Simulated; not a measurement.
Level of theory: DFT PBE, scalar-relativistic, plane waves, PAW. All cells share a 420 eV cutoff and Γ-centred k meshes spaced about 0.3 Å⁻¹ or finer (0.25 for metals, 2π included). No spin polarisation.

These are static total energies at zero pressure.

Two forms of HfH₃F were relaxed alike.

1.

```
CELL_PARAMETERS angstrom
1.69871 -5.35941 0.00000
1.69871 5.35941 0.00000
0.00000 0.00000 6.79034
ATOMIC_POSITIONS crystal
Hf 0.00000 0.00000 0.50000
Hf 0.00000 0.00000 0.00000
H 0.59655 0.40345 0.45933
H 0.40345 0.59655 0.54067
H 0.40345 0.59655 0.95933
H 0.59655 0.40345 0.04067
H 0.89733 0.10267 0.75000
H 0.10267 0.89733 0.25000
F 0.11452 0.88548 0.75000
F 0.88548 0.11452 0.25000
```

2.

```
CELL_PARAMETERS angstrom
3.41303 0.00000 0.00000
0.00000 2.93018 2.37087
0.00000 -2.93018 2.37087
ATOMIC_POSITIONS crystal
Hf 0.00000 0.10280 0.10280
H 0.50000 0.90409 0.90409
H 0.00000 0.93446 0.56986
H 0.00000 0.56986 0.93446
F 0.50000 0.38078 0.38078
```

Question: Which would you expect to be lower, and how large is the difference?

Answer: Cell 2 is lower, by 39 meV/atom. Cell 1 has space group Cmcm (No. 63), 12.4 Å³/atom and a gap of 0.13 eV on its mesh; cell 2 has space group Amm2 (No. 38), 9.5 Å³/atom and a gap of 2.53 eV. In cell 1, Hf is surrounded by 6 H at 2.01–2.02 Å and 2 F at 2.09 Å; H on a site of symmetry m is surrounded by 2 Hf at 2.01 Å, 3 H at 2.14–2.22 Å and 2 F at 2.61 Å; F is surrounded by 2 Hf at 2.09 Å, 1 H at 2.33 Å and 4 H at 2.61 Å; 1 more site not described. In cell 2, Hf is surrounded by 6 H at 1.95–1.99 Å and 2 F at 2.16 Å; around H on a site of symmetry mm2 lie 2 Hf at 1.95 Å, 4 H at 2.14 Å, 1 F at 2.26 Å and 1 F at 2.48 Å; F is surrounded by 2 Hf at 2.16 Å, 1 H at 2.26 Å and 5 H at 2.48–2.60 Å; 1 more site not described. Both come from trial cells of a structure search, whose lowest cell (Cmcm, 10.4 Å³/atom) lies 131 meV/atom below the lower of the two.

No dispersion correction is applied, so the spacing and binding between layers, chains or molecules are poorly described (Cmcm), and this can change margins and order among such cells. Spin–orbit coupling, which can matter for Hf, is left out. Kohn–Sham gaps at this level usually fall short of measured ones. With hydrogen, zero-point motion can shift such differences by 10 meV/atom or more. Small gaps are read on the mesh alone, and bands can cross between its points. Cells relaxed within their symmetry can be saddle points. Some candidate types were left out of the draw beforehand, so a known form may be missing.

Run times: 3 of the runs behind this (PBE cell relaxation; inputs of 5 to 10 atoms) took 44 s to 19 min of wall time each, on one thread of AMD EPYC 7R43 (Zen 3). Launch command: `dft run input.yaml --threads 1 --pin off --max-ram 2560MiB --backend cpu --events-out ev --progress --plain --runs-dir out`. The hosts were shared with other jobs. The program was a development build.
